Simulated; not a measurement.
# NbBr3 (ReO3 type): a single-point run

Aim: a sound single-point run of NbBr3 (ReO3 type). The structure is shown as the input types it.

Program: an electronic-structure code. Level of theory: DFT, r2SCAN, PAW with the program's default frozen-core files, scalar-relativistic (as first typed). These are calculated values, not measurements.

### Step 1. The starting structure

It takes space group Pm-3m (No. 221, cubic). The conventional cell has a = 5.171 Å, b = 5.171 Å, c = 5.171 Å, α = 90.00°, β = 90.00°, γ = 90.00°. Nb (site symmetry m-3m) has 6 Br at 2.59 Å as nearest neighbours. Br (site symmetry 4/mmm) is surrounded by 2 Nb at 2.59 Å.

Coordinates:

```xyz
4
Lattice="5.1710 0.0000 0.0000 0.0000 5.1710 0.0000 0.0000 0.0000 5.1710" Properties=species:S:1:pos:R:3 pbc="T T T"
Nb    0.0000    0.0000    0.0000
Br    2.5855    0.0000    0.0000
Br    0.0000    2.5855    0.0000
Br    0.0000    0.0000    2.5855
```

### Step 2. The calculation

The input, input.yaml:

```yaml
crystal:
  lattice:
    - [5.1710013081, 0.0, 0.0]
    - [0.0, 5.1710013081, 0.0]
    - [0.0, 0.0, 5.1710013081]
  atoms:
    - { symbol: Nb, position: [0.0, 0.0, 0.0] }
    - { symbol: Br, position: [0.5, 0.0, 0.0] }
    - { symbol: Br, position: [0.0, 0.5, 0.0] }
    - { symbol: Br, position: [0.0, 0.0, 0.5] }
kpoints:
  mp_grid: { grid: [7, 7, 7] }
  band_path:
    path:
      - [0.0, 0.0, 0.0]
      - [0.0, 0.5, 0.0]
      - [0.5, 0.5, 0.0]
      - [0.0, 0.0, 0.0]
      - [0.5, 0.5, 0.5]
      - [0.0, 0.5, 0.0]
      - [0.5, 0.5, 0.5]
      - [0.5, 0.5, 0.0]
    npoints: 14
scf:
  occupations: { method: fermi_dirac, width: 0.08 }
  mixing: { algorithm: anderson, beta: 0.001, ndim: 1 }
  max_iter: 80
hamiltonian:
  xc: r2scan
  pseudopotentials: { kind: paw }
output:
  forces: true
  stress: true
  eigenvalues: true
  efg: { contact_densities: true }
  populations: true
```

On the command line:

```console
$ dft run input.yaml --threads 1 --pin off --max-ram 3072MiB --backend cpu --events-out ev --progress --plain --runs-dir out
```

**Question.** How will this run end, and is anything wrong with its input?

The run converged and reported no error, with warnings (gradients without spin orbit). That alone doesn't make the input a sound one.

In the input, scf.mixing.algorithm is anderson; scf.mixing.beta is 0.001; scf.mixing.ndim is 1. What could go wrong: mixing too weak. The residual crept for many cycles and then fell at once, which so weak a step can't do by itself: the program changed its mixing. Several mixing settings were changed at once, so this run can't tell how much each is to blame.

Run again and compare: delete scf.mixing.algorithm, scf.mixing.beta and scf.mixing.ndim (the default then holds).

Of two timed runs behind this (inputs of 4 atoms), the shorter took 59 s of wall time and the longer 1.8 min, on one thread of Arm Neoverse V2. The hosts were shared, so the times are rough. The program was a development build.
